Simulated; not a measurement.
# Puckered SnTe bilayer (AB) in a perpendicular field, part 2 of 4

Aim: how the puckered SnTe bilayer (AB) screens a field along its normal, and what the field does to its bands. A positive field points along +c.

Plane-wave DFT, LDA, built-in PAW (the session's first sound run).

So far. Step 2 (Relaxation): The lattice constant a goes from 4.570 to 4.484 Å.

### Step 3. Atoms held, field 0, start network

A sawtooth potential applies the field, turning back in the middle of the vacuum. With the dipole correction the typed value is the field outside the slab. The induced dipole is small, so the SCF threshold is tight.

The cell differs from the one that the last finished run ended in (c 48.962 → 26.986 Å).

Input file input.yaml:

```yaml
crystal:
  lattice:
    - [4.4842619333, 0.0, 0.0]
    - [0.0, 4.4112854889, 0.0]
    - [0.0, 0.0, 26.9855730281]
  atoms:
    - { symbol: Sn, position: [0.0133671746, 0.0, 0.3370959579] }
    - { symbol: Te, position: [0.4881832774, 0.5, 0.3335115393] }
    - { symbol: Te, position: [0.9872998912, 0.0, 0.443281503] }
    - { symbol: Sn, position: [0.5111496567, 0.5, 0.4407546364] }
    - { symbol: Sn, position: [0.0111496567, 0.5, 0.5592453636] }
    - { symbol: Te, position: [0.4872998912, 0.0, 0.556718497] }
    - { symbol: Te, position: [0.9881832774, 0.5, 0.6664884607] }
    - { symbol: Sn, position: [0.5133671746, 0.0, 0.6629040421] }
kpoints:
  mp_grid: { grid: [10, 10, 1] }
  band_path:
    path:
      - [0, 0, 0]
      - [0.5, 0, 0]
      - [0.5, 0.5, 0]
      - [0, 0, 0]
      - [0, 0.5, 0]
      - [0.5, 0.5, 0]
    npoints: 16
hamiltonian:
  xc: lda
scf:
  occupations: { method: fermi_dirac, width: 0.05 }
  convergence: { dr2_threshold: 1.0e-10 }
efield:
  axis: 3
  dipole_correction: true
  ramp_position: 0.97
  ramp_width: 0.06
  amplitude: 0
output:
  dos: { projected: true, e_range: [-6, 5] }
  bader: true
  write_potential: true
  write_density: true
  volumetric_format: npy
  elf: true
```

On the command line:

```sh
$ dft run input.yaml --threads 4 --pin off --max-ram 12288MiB --backend cpu --events-out ev --progress --plain --runs-dir out
```

Numbers of over 12 decimals in the logs are rounded to 6 here.

Log:

```text
[...]
Crystal: 8 atoms, lattice volume = 533.811 Å³
Basis set: ecut = 420 eV, 10531 PW (Γ)
Bands: 72, of which v1, the nominal top of the filled ones, is band 60 counted from 1 (59 counted from 0)
Symmetry: 2 space group operations
k-points: 36 of 100 (time reversal used)
[...]
SCF iter   1: F=—  HF=-50828.348816 eV  |F-HF|=—  |Δ(HF+E_count)|=         —  Δρ=4.01e-3  dr2=8.69e-2  ethr=1.77e-3  p=0.000 e·Å  D=8.55e-14 V/Å  ΔV_dip=-0.00 eV  dr2_dipole=9.10e-8  V_vac-E_F(+/−)=4.43/4.43 eV  ⟨swp⟩=10.2  Hψ=12630  notcnv=0  defer=13
efield: sawtooth ramp at fractional position 0.9700 (set: `efield.ramp_position`, or a place that a band, a saddle search or an elastic batch's reference lends), width 0.0600; the density the first Hamiltonian is built on has a dipole p = 0.000 e·Å; the dipole correction subtracts the counter field D = 8.55e-14 V/Å, which shifts the + side's vacuum level by -0.00 eV against the − side's; the planar-averaged density in the ramp window peaks in size at 4.7e-6 e/Å³
[...]
SCF iter   2: F=—  HF=-50828.321398 eV  |F-HF|=—  |Δ(HF+E_count)|=   2.74e-2  Δρ=1.65e-3  dr2=1.27e-2  ethr=7.24e-5  p=0.000 e·Å  D=4.77e-5 V/Å  ΔV_dip=-0.00 eV  dr2_dipole=1.04e-6  V_vac-E_F(+/−)=4.24/4.24 eV  ⟨swp⟩=2.7  Hψ=4892  notcnv=0  defer=141
[...]
SCF iter  12: F=-50828.317635 eV  HF=-50828.317635 eV  |F-HF|=2.91e-11  |Δ(HF+E_count)|=  7.28e-11  Δρ=5.16e-8  dr2=3.92e-11  ethr=1.00e-12  p=-0.000 e·Å  D=-1.65e-7 V/Å  ΔV_dip=0.00 eV  dr2_dipole=4.94e-15  V_vac-E_F(+/−)=4.04/4.04 eV  ⟨swp⟩=11.1  Hψ=8051  notcnv=0
SCF 1 converged in 12 iterations: F = -50828.317635 eV  dr2 = 3.92e-11
[...]
NSCF: frozen V_eff on 81 k-points
efield: sawtooth ramp at fractional position 0.9700 (kept from the solve that this one continues, or follows in the run), width 0.0600; the density the first Hamiltonian is built on has a dipole p = -0.000 e·Å; the dipole correction subtracts the counter field D = -1.65e-7 V/Å, which shifts the + side's vacuum level by +0.00 eV against the − side's; the planar-averaged density in the ramp window peaks in size at 4.5e-6 e/Å³
[...]
SCF converged after 12 iterations
Free energy (F): -50828.317635 eV
[...]
Internal energy: -50828.316947 eV  (E = F + TS)
E sigma→0 (E₀):  -50828.317291 eV
Entropy (-TS):   -0.000688 eV (-0.086 meV/atom)
Fermi energy:    2.213770 eV
Dipole field:    D = -0.000000 V/Å  (p = -0.000000 e·Å, saw-weighted, corrected)
Work function:   Φ+ = 4.0422 eV   Φ− = 4.0422 eV
Levels:          The Fermi level and band energies are counted from a zero that moves with the ramp; work functions are not
[...]
--- Band table (eV; the first three rows and the last of 36) ---
  k-point 0: bands = [... 56 lower, 0.0832, 0.1799, 0.8497, 1.2581, 2.7047, 4.1306, 4.6220, 4.6593, ... 8 higher]
  k-point 1: bands = [... 56 lower, 0.1647, 0.3069, 0.8722, 1.2793, 2.6516, 4.1991, 4.8084, 4.8135, ... 8 higher]
  k-point 2: bands = [... 56 lower, 0.5369, 0.5771, 0.9974, 1.3260, 2.5652, 3.9694, 4.1247, 4.2846, ... 8 higher]
  k-point 35: bands = [... 56 lower, 0.0118, 0.0118, 0.0258, 0.0258, 4.2379, 4.2379, 4.4610, 4.4610, ... 8 higher]
--- Bader charges: 8 sites ---
  site symbol  charge [e]  shift [e]
     0     Sn      0.5705     0.0001
     1     Te     -0.5762     0.0000
     2     Te     -0.5691     0.0001
     3     Sn      0.5748     0.0000
     4     Sn      0.5748     0.0000
     5     Te     -0.5691     0.0001
     6     Te     -0.5761     0.0000
     7     Sn      0.5705     0.0001
  estimated error of the sums over rays = 5.4e-4 e
```

Elapsed: 2.1 min, on 4 threads of Arm Neoverse V1, shared host; peak memory 2.5 GiB.

Numbers from this step:

```
energy at zero smearing            : -50828.3173 eV
dipole along the normal            : -3.17e-7 e·Å
gap along the path                 : 0.3226 eV
smallest direct gap along the path : 0.4023 eV
ionisation energy, upper face      : 4.231 eV
electron affinity, upper face      : 3.909 eV
gap, the smaller of path and mesh  : 0.3226 eV
```

Running mean over a fixed 2.7 Å (it still follows the layers) of the planar mean; the ramp of the sawtooth is left out. Table of electron's electrostatic potential energy less the Fermi level by z:

| z (Å) | electron's electrostatic potential energy less the Fermi level (eV) |
| --- | --- |
| 4 | 4.04 |
| 5 | 4.04 |
| 6 | 3.97 |
| 7 | 2.83 |
| 8 | 0.313 |
| 9 | -1.87 |
| 10 | -1.57 |
| 11 | -1.59 |
| 12 | -1.95 |
| 13 | -0.801 |
| 14 | -0.797 |
| 15 | -1.96 |
| 16 | -1.59 |
| 17 | -1.56 |
| 18 | -1.86 |
| 19 | 0.348 |
| 20 | 2.87 |
| 21 | 3.97 |
| 22 | 4.04 |
| 23 | 4.04 |

The density of states has structure finer than the step of the table below, so its rows give means over 0.25 eV, whole bins alone (the curve runs from -6 to 2.13 eV). Peaks (eV: height): -4.590: 6.63, -3.190: 8.73, -2.800: 6.71, -2.000: 8.98, -1.340: 8.21, -0.870: 7.38, 0.510: 8.48.

Density of states against energy, zero at the Fermi level of the run, which the smearing sets inside the gap; means over each step:

| energy (eV) | density of states (states/eV a cell) |
| --- | --- |
| -5.75 | 0.661 |
| -5.50 | 0.0520 |
| -5.25 | 1.16 |
| -5.00 | 1.78 |
| -4.75 | 1.88 |
| -4.50 | 4.36 |
| -4.25 | 3.21 |
| -4.00 | 5.44 |
| -3.75 | 5.94 |
| -3.50 | 4.80 |
| -3.25 | 6.60 |
| -3.00 | 5.95 |
| -2.75 | 6.27 |
| -2.50 | 6.03 |
| -2.25 | 7.47 |
| -2.00 | 8.19 |
| -1.75 | 5.36 |
| -1.50 | 4.77 |
| -1.25 | 5.45 |
| -1.00 | 5.26 |
| -0.75 | 4.72 |
| -0.50 | 1.09 |
| -0.25 | 0.118 |
| 0.00 | 0 |
| 0.25 | 0.550 |
| 0.50 | 5.55 |
| 0.75 | 4.44 |
| 1.00 | 5.17 |
| 1.25 | 4.71 |
| 1.50 | 4.99 |
| 1.75 | 5.37 |
| 2.00 | 6.01 |

Projected DOS per atom over height of the atomic layer and energy from the Fermi level. Layers: SnTe SnTe SnTe SnTe from below.

Ten even steps from '0' (0.01 states/eV) to '9' (1.02 states/eV), each cell a mean:
```
6666
6556
6556
5555
4444
0000
0000
4334
6556
5665
6666
9999
7667
8668
8668
6666
5775
3443
2332
1221
0000
0000
```
Columns: height of the atomic layer (Å) from 9.05 to 17.9; rows upwards: energy from the Fermi level (eV) from -5.96 to 2.05.

Electronic bands along the path, in eV, zero at the Fermi level of the run, which the smearing sets inside the gap:

| point | band 57 | band 58 | band 59 | band 60 | band 61 | band 62 | band 63 | band 64 |
| --- | --- | --- | --- | --- | --- | --- | --- | --- |
| Γ | -2.13 | -2.03 | -1.36 | -0.96 | 0.49 | 1.92 | 2.41 | 2.45 |
| halfway | -1.55 | -1.47 | -1.04 | -0.98 | 0.55 | 1.27 | 1.51 | 1.72 |
| X | -0.94 | -0.94 | -0.54 | -0.54 | 0.62 | 0.62 | 0.64 | 0.64 |
| halfway | -2.21 | -2.21 | -1.83 | -1.83 | 1.61 | 1.61 | 2.55 | 2.55 |
| S | -2.20 | -2.20 | -2.19 | -2.19 | 2.02 | 2.02 | 2.25 | 2.25 |
| halfway | -1.84 | -1.62 | -0.76 | -0.55 | 0.58 | 0.66 | 1.06 | 1.67 |
| Γ | -2.13 | -2.03 | -1.36 | -0.96 | 0.49 | 1.92 | 2.41 | 2.45 |
| halfway | -1.61 | -1.55 | -0.98 | -0.83 | 0.36 | 1.29 | 1.42 | 1.60 |
| Y | -1.12 | -0.93 | -0.68 | -0.68 | 0.18 | 0.56 | 0.60 | 0.72 |
| halfway | -2.46 | -2.15 | -1.94 | -1.60 | 1.34 | 1.81 | 2.21 | 2.45 |
| S | -2.20 | -2.20 | -2.19 | -2.19 | 2.02 | 2.02 | 2.25 | 2.25 |

ELF in the ca plane at fractional y = 0.000, with atoms of Sn and Te within 0.2 Å of it. It is the smooth field of the valence electrons, not physical close to the nuclei.

Ten even steps from '0' (0.00) to '9' (0.66), each cell a mean:
```
00000000000000015997510145885101697201111000
00000000000000002688654445787435895124554211
00000000000000000256655443588878862268998642
00000000000000000012344321247888622698778874
00000000000000000000111110013443214985236895
00000000000000000000011100001111016982003795
00000000000000000000111110001111015983004796
00000000000000000001233211124554213886346885
00000000000000000134544432358999732588778863
00000000000000001467554444688778973257887531
00000000000000013797520144896424896113443210
00000000000000015997400035885001697200111000
```
Columns run along c (16.0 Å, from fractional 0.04 to 0.63 of the cell), rows up along a (4.5 Å). Atoms in or near the plane, at fractional coordinates: Sn at (0.34, 0.01), Te at (0.44, 0.99), Te at (0.56, 0.49).

Valence density in the ca plane at fractional y = 0.000, with atoms of Sn and Te within 0.2 Å of it. It is the smooth field of the valence electrons, not physical close to the nuclei.

Ten steps, logarithmic in the rise over the least value, from '0' (0 e/Å³) to '9' (15 e/Å³), each cell a mean:
```
00000000000000000012478752235898521000000000
00000000000000000001345532124676321001111000
00000000000000000001122211112333211112221111
00000000000000000000011100011121111123443211
00000000000000000000000000000111001236775322
00000000000000000000000000000000001247997322
00000000000000000000000000000000001247996322
00000000000000000000011100000111001135764321
00000000000000000000122211111222110123332211
00000000000000000001245431122343211011221100
00000000000000000012478742224776421000110000
00000000000000000012589863236998521000000000
```
Columns run along c (16.0 Å, from fractional 0.04 to 0.63 of the cell), rows up along a (4.5 Å). Atoms in or near the plane, at fractional coordinates: Sn at (0.34, 0.01), Te at (0.44, 0.99), Te at (0.56, 0.49).

Electrostatic potential energy in the ca plane at fractional y = 0.000, with atoms of Sn and Te within 0.2 Å of it. With pseudopotentials it is smooth inside the atoms' cores, unlike the true potential.

Values in eV, 7 rows by 16 columns, each cell a mean:
```
  6   6   6   6   6   6   4  -7  -2  -3  -2   2   1   5   5   6
  6   6   6   6   6   6   5  -1  -5   3  -6  -7   4   1  -2   4
  6   6   6   6   6   6   6   5   4   5   4   4   4  -7  -5  -2
  6   6   6   6   6   6   6   6   5   6   5   5   3   2  10  -6
  6   6   6   6   6   6   6   3   2   5   4   4   4  -8  -8   0
  6   6   6   6   6   6   5  -7 -11   1  -7  -8   4   2   0   5
  6   6   6   6   6   6   4  -3   9  -5   0   5   1   5   5   6
```
Columns run along c (16.0 Å, from fractional 0.04 to 0.63 of the cell; values clipped at the 3rd and 97th percentile), rows up along a (4.5 Å). Atoms in or near the plane, at fractional coordinates: Sn at (0.34, 0.01), Te at (0.44, 0.99), Te at (0.56, 0.49).

The gap is 0.32 eV, with the valence edge 4.23 eV and the conduction edge 3.91 eV under the upper vacuum level. Spin-orbit coupling, left out in this run, matters for the bands of elements this heavy.

### Step 4. Single point, field 0.1 V/Å

Edit input.yaml of step 3 so:

```diff
@@ -33,8 +33,6 @@
   dipole_correction: true
-  ramp_position: 0.97
-  ramp_width: 0.06
-  amplitude: 0
+  ramp_position: 0.9659
+  ramp_width: 0.0682
+  amplitude: 0.1
 output:
-  dos: { projected: true, e_range: [-6, 5] }
-  bader: true
   write_potential: true
@@ -42,2 +40 @@
   volumetric_format: npy
-  elf: true
```

Log:

```text
[...]
Crystal: 8 atoms, lattice volume = 533.811 Å³
Basis set: ecut = 420 eV, 10531 PW (Γ)
Bands: 72, of which v1, the nominal top of the filled ones, is band 60 counted from 1 (59 counted from 0)
Symmetry: 2 space group operations
k-points: 36 of 100 (time reversal used)
[...]
k-point 0: bands = [... 56 lower, 0.0832, 0.1800, 0.8486, 1.2582, 2.7033, 4.1277, 4.6195, 4.6600, ... 8 higher]
  k-point 1: bands = [... 56 lower, 0.1644, 0.3070, 0.8714, 1.2793, 2.6502, 4.1961, 4.8040, 4.8160, ... 8 higher]
  k-point 2: bands = [... 56 lower, 0.5356, 0.5767, 0.9974, 1.3258, 2.5639, 3.9684, 4.1235, 4.2834, ... 8 higher]
  k-point 35: bands = [... 56 lower, -0.0073, 0.0129, 0.0300, 0.0378, 4.2254, 4.2491, 4.4399, 4.4807, ... 8 higher]
[key lines of the parts left out:]
SCF converged after 14 iterations
Free energy (F): -50828.323955 eV
Fermi energy:    2.213475 eV
Dipole field:    D = 0.042843 V/Å  (p = 0.126387 e·Å, saw-weighted, corrected)
```

The job ended after 2 min (4 threads; peak memory 2.1 GiB; 7.9 min of CPU time).

The dipole is 0.126 e·Å, and the gap 0.322 eV.

### Step 5. Atoms held, field -0.1 V/Å

Edit input.yaml of step 4 so:

```diff
@@ -35,3 +35,3 @@
   ramp_width: 0.0682
-  amplitude: 0.1
+  amplitude: -0.1
 output:
```

Log:

```text
[...]
Crystal: 8 atoms, lattice volume = 533.811 Å³
Basis set: ecut = 420 eV, 10531 PW (Γ)
Bands: 72, of which v1, the nominal top of the filled ones, is band 60 counted from 1 (59 counted from 0)
Symmetry: 2 space group operations
k-points: 36 of 100 (time reversal used)
[...]
k-point 0: bands = [... 56 lower, 0.0832, 0.1800, 0.8486, 1.2582, 2.7033, 4.1277, 4.6195, 4.6600, ... 8 higher]
  k-point 1: bands = [... 56 lower, 0.1644, 0.3070, 0.8714, 1.2793, 2.6502, 4.1961, 4.8040, 4.8160, ... 8 higher]
  k-point 2: bands = [... 56 lower, 0.5356, 0.5767, 0.9974, 1.3258, 2.5639, 3.9684, 4.1235, 4.2834, ... 8 higher]
  k-point 35: bands = [... 56 lower, -0.0073, 0.0129, 0.0300, 0.0378, 4.2254, 4.2491, 4.4399, 4.4807, ... 8 higher]
[key lines of the parts left out:]
SCF converged after 14 iterations
Free energy (F): -50828.323955 eV
Fermi energy:    2.213475 eV
Dipole field:    D = -0.042842 V/Å  (p = -0.126386 e·Å, saw-weighted, corrected)
```

Elapsed: 2 min, on 4 threads; peak memory 2.1 GiB; 8 min of CPU time.

The dipole is -0.126 e·Å, and the gap 0.322 eV.

### Step 6. Atoms held, field 0.2 V/Å

Edit input.yaml of step 5 so:

```diff
@@ -35,3 +35,3 @@
   ramp_width: 0.0682
-  amplitude: -0.1
+  amplitude: 0.2
 output:
```

Log:

```text
[...]
Crystal: 8 atoms, lattice volume = 533.811 Å³
Basis set: ecut = 420 eV, 10531 PW (Γ)
Bands: 72, of which v1, the nominal top of the filled ones, is band 60 counted from 1 (59 counted from 0)
Symmetry: 2 space group operations
k-points: 36 of 100 (time reversal used)
[...]
k-point 0: bands = [... 56 lower, 0.0832, 0.1801, 0.8455, 1.2584, 2.6991, 4.1184, 4.6124, 4.6608, ... 8 higher]
  k-point 1: bands = [... 56 lower, 0.1637, 0.3076, 0.8688, 1.2794, 2.6462, 4.1863, 4.7961, 4.8183, ... 8 higher]
  k-point 2: bands = [... 56 lower, 0.5318, 0.5752, 0.9974, 1.3254, 2.5603, 3.9656, 4.1199, 4.2792, ... 8 higher]
  k-point 35: bands = [... 56 lower, -0.0273, -0.0009, 0.0472, 0.0488, 4.2115, 4.2589, 4.4172, 4.4988, ... 8 higher]
[key lines of the parts left out:]
SCF converged after 15 iterations
Free energy (F): -50828.342916 eV
Fermi energy:    2.212554 eV
Dipole field:    D = 0.085706 V/Å  (p = 0.252836 e·Å, saw-weighted, corrected)
```

It took 2.1 min on 4 threads; peak memory 2.1 GiB; 8.1 min of CPU time.

The dipole is 0.253 e·Å, and the gap 0.319 eV.

### Step 7. Single point, field -0.2 V/Å

Edit input.yaml of step 6 so:

```diff
@@ -35,3 +35,3 @@
   ramp_width: 0.0682
-  amplitude: 0.2
+  amplitude: -0.2
 output:
```

Log:

```text
[...]
Crystal: 8 atoms, lattice volume = 533.811 Å³
Basis set: ecut = 420 eV, 10531 PW (Γ)
Bands: 72, of which v1, the nominal top of the filled ones, is band 60 counted from 1 (59 counted from 0)
Symmetry: 2 space group operations
k-points: 36 of 100 (time reversal used)
[...]
k-point 0: bands = [... 56 lower, 0.0832, 0.1801, 0.8455, 1.2584, 2.6991, 4.1184, 4.6124, 4.6608, ... 8 higher]
  k-point 1: bands = [... 56 lower, 0.1637, 0.3076, 0.8688, 1.2794, 2.6462, 4.1863, 4.7961, 4.8183, ... 8 higher]
  k-point 2: bands = [... 56 lower, 0.5318, 0.5752, 0.9974, 1.3254, 2.5603, 3.9656, 4.1199, 4.2792, ... 8 higher]
  k-point 35: bands = [... 56 lower, -0.0273, -0.0009, 0.0472, 0.0488, 4.2115, 4.2589, 4.4172, 4.4988, ... 8 higher]
[key lines of the parts left out:]
SCF converged after 15 iterations
Free energy (F): -50828.342916 eV
Fermi energy:    2.212554 eV
Dipole field:    D = -0.085706 V/Å  (p = -0.252835 e·Å, saw-weighted, corrected)
```

Run time: 2.1 min. Hardware: 4 threads; peak memory 2.1 GiB.

The dipole is -0.253 e·Å, and the gap 0.319 eV.

### Step 8. Atoms held, field 0.35 V/Å

Edit input.yaml of step 7 so:

```diff
@@ -33,6 +33,8 @@
   dipole_correction: true
-  ramp_position: 0.9659
-  ramp_width: 0.0682
-  amplitude: -0.2
+  ramp_position: 0.9442
+  ramp_width: 0.1116
+  amplitude: 0.35
 output:
+  dos: { projected: true, e_range: [-6, 5] }
+  bader: true
   write_potential: true
@@ -40 +42,2 @@
   volumetric_format: npy
+  elf: true
```

Log:

```text
[...]
Crystal: 8 atoms, lattice volume = 533.811 Å³
Basis set: ecut = 420 eV, 10531 PW (Γ)
Bands: 72, of which v1, the nominal top of the filled ones, is band 60 counted from 1 (59 counted from 0)
Symmetry: 2 space group operations
k-points: 36 of 100 (time reversal used)
[...]
--- Bader charges: 8 sites ---
  site symbol  charge [e]  shift [e]
     0     Sn      0.5516     0.0000
     1     Te     -0.5953     0.0000
     2     Te     -0.5630     0.0000
     3     Sn      0.5815     0.0000
     4     Sn      0.5675     0.0000
     5     Te     -0.5748     0.0001
     6     Te     -0.5566     0.0000
     7     Sn      0.5891     0.0001
  estimated error of the sums over rays = 5.6e-4 e
[key lines of the parts left out:]
SCF converged after 16 iterations
Free energy (F): -50828.395072 eV
Fermi energy:    2.209838 eV
Dipole field:    D = 0.150039 V/Å  (p = 0.442619 e·Å, saw-weighted, corrected)
```

It took 2.4 min on 4 threads; peak memory 2.5 GiB; 9.7 min of CPU time.

The dipole is 0.443 e·Å, and the gap 0.313 eV.

(Continued in part 3 of 4.)

[Logs are printed without paths, hosts, clocks, repeated set-up lines and the standing remarks that a program may print on its own settings, such as how far it seeks lower states.]

[Hosts, paths, dates, database ids (printed as entryN), source tags and the programs' standing remarks are cut or masked in the printed files.]

[Maps of the electrostatic potential energy from the program leave out the sawtooth potential of an applied field or a dipole correction, so their vacuum need not be flat; planar profiles and work functions include it.]

[The density of states shown here was stored with 400 of the rows of the run's finer table, so its peaks can read low, often by over a quarter, or be missed, and its means over a window can be off by a tenth or more.]
